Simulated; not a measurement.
Relaxation of U3Si2-type Th₃Ga₂, step by step

Level of theory: DFT, PBEsol, scalar-relativistic, no spin polarisation; plane waves to 420 eV with PAW datasets, Γ-centred 4×4×4 mesh, 0.05 eV Gaussian smearing; PAW files: the program's generated set soft_2.

The start was a prototype's sites filled with these elements; the Crystallography Open Database holds the compound in this structure.

```yaml
crystal:
  lattice:
    - [7.8607531689, 0.0, 0.0]
    - [0.0, 7.8607531689, 0.0]
    - [0.0, 0.0, 4.1994044678]
  atoms:
    - { symbol: Th, position: [0.0, 0.0, 0.0] }
    - { symbol: Th, position: [0.5, 0.5, 0.0] }
    - { symbol: Th, position: [0.1757226873, 0.6757226873, 0.5] }
    - { symbol: Th, position: [0.6757226873, 0.8242773127, 0.5] }
    - { symbol: Th, position: [0.3242773127, 0.1757226873, 0.5] }
    - { symbol: Th, position: [0.8242773127, 0.3242773127, 0.5] }
    - { symbol: Ga, position: [0.3814386271, 0.8814386271, 0.0] }
    - { symbol: Ga, position: [0.8814386271, 0.6185613729, 0.0] }
    - { symbol: Ga, position: [0.1185613729, 0.3814386271, 0.0] }
    - { symbol: Ga, position: [0.6185613729, 0.1185613729, 0.0] }
basis:
  ecutwfc: 420
  ecutrho_ratio: 4
kpoints:
  mp_grid: { grid: [4, 4, 4] }
hamiltonian:
  xc: pbesol
scf:
  occupations: { method: gaussian, width: 0.05 }
output:
  forces: true
  stress: true
  eigenvalues: true
relax:
  f_tol: 0.01
  max_steps: 40
  cell: { stress_tol: 0.1, fix: [volume] }
```

Launched as:
```sh
dft run input.yaml --threads 8 --pin off --max-ram 12288MiB --backend cpu --events-out ev --progress --plain --runs-dir out
```

Positions (Å) and forces (eV/Å) at the first step:

```xyz
10
Lattice="7.861 0.000 0.000 0.000 7.861 0.000 0.000 0.000 4.199" Properties=species:S:1:pos:R:3:forces:R:3 pbc="T T T"
Th    0.000    0.000    0.000    0.000    0.000    0.000
Th    3.930    3.930    0.000    0.000    0.000    0.000
Th    1.381    5.312    2.100   -0.010   -0.010    0.000
Th    5.312    6.479    2.100   -0.010    0.010    0.000
Th    2.549    1.381    2.100    0.010   -0.010    0.000
Th    6.479    2.549    2.100    0.010    0.010    0.000
Ga    2.998    6.929    0.000   -0.001   -0.001    0.000
Ga    6.929    4.862    0.000   -0.001    0.001    0.000
Ga    0.932    2.998    0.000    0.001   -0.001    0.000
Ga    4.862    0.932    0.000    0.001    0.001    0.000
```

Where does the relaxation end?

After 4 further evaluations the energy is 0.5 meV/atom lower and the largest force component 0.007 eV/Å; space group P4/mbm.
```xyz
10
Lattice="7.891 0.000 0.000 0.000 7.891 0.000 0.000 0.000 4.167" Properties=species:S:1:pos:R:3 pbc="T T T"
Th    0.000    0.000    0.000
Th    3.946    3.946    0.000
Th    1.375    5.321    2.083
Th    5.321    6.516    2.083
Th    2.570    1.375    2.083
Th    6.516    2.570    2.083
Ga    3.001    6.947    0.000
Ga    6.947    4.890    0.000
Ga    0.945    3.001    0.000
Ga    4.890    0.945    0.000
```

The course:

| step | E − E(end) (meV/atom) | largest force component (eV/Å) | P (GPa) | a (Å) | b (Å) | c (Å) | accepted |
| --- | --- | --- | --- | --- | --- | --- | --- |
| 1 | 0.45 | 0.010 | -0.01 | 7.861 | 7.861 | 4.199 | yes |
| 2 | 0.15 | 0.032 | -0.05 | 7.894 | 7.894 | 4.164 | yes |
| 3 | 0.04 | 0.013 | -0.05 | 7.892 | 7.892 | 4.167 | yes |
| 4 | 0.00 | 0.007 | -0.05 | 7.891 | 7.891 | 4.167 | yes |
| 5 | 0.00 | 0.007 | -0.05 | 7.891 | 7.891 | 4.167 | yes |

Late in the path the plane-wave basis is renewed for the changed cell, which shifts energy and pressure at the same geometry (Pulay error), so rows before the renewal hold an offset.

Step 3 in full:

```xyz
10
Lattice="7.892 0.000 0.000 0.000 7.892 0.000 0.000 0.000 4.167" Properties=species:S:1:pos:R:3:forces:R:3 pbc="T T T"
Th    0.000    0.000    0.000    0.000    0.000    0.000
Th    3.946    3.946    0.000    0.000    0.000    0.000
Th    1.381    5.327    2.083   -0.006   -0.006    0.000
Th    5.327    6.511    2.083   -0.006    0.006    0.000
Th    2.565    1.381    2.083    0.006   -0.006    0.000
Th    6.511    2.565    2.083    0.006    0.006    0.000
Ga    3.007    6.952    0.000   -0.013   -0.013    0.000
Ga    6.952    4.885    0.000   -0.013    0.013    0.000
Ga    0.939    3.007    0.000    0.013   -0.013    0.000
Ga    4.885    0.939    0.000    0.013    0.013    0.000
```

Run time: 21 s on 8 threads of Intel(R) Xeon(R) 6975P-C (Granite Rapids), with other jobs on the host, peak memory 1.5 GiB.

For elements this heavy, spin–orbit coupling would shift levels and gaps; it isn't included here. The k-mesh is coarse, so small energy differences aren't converged.
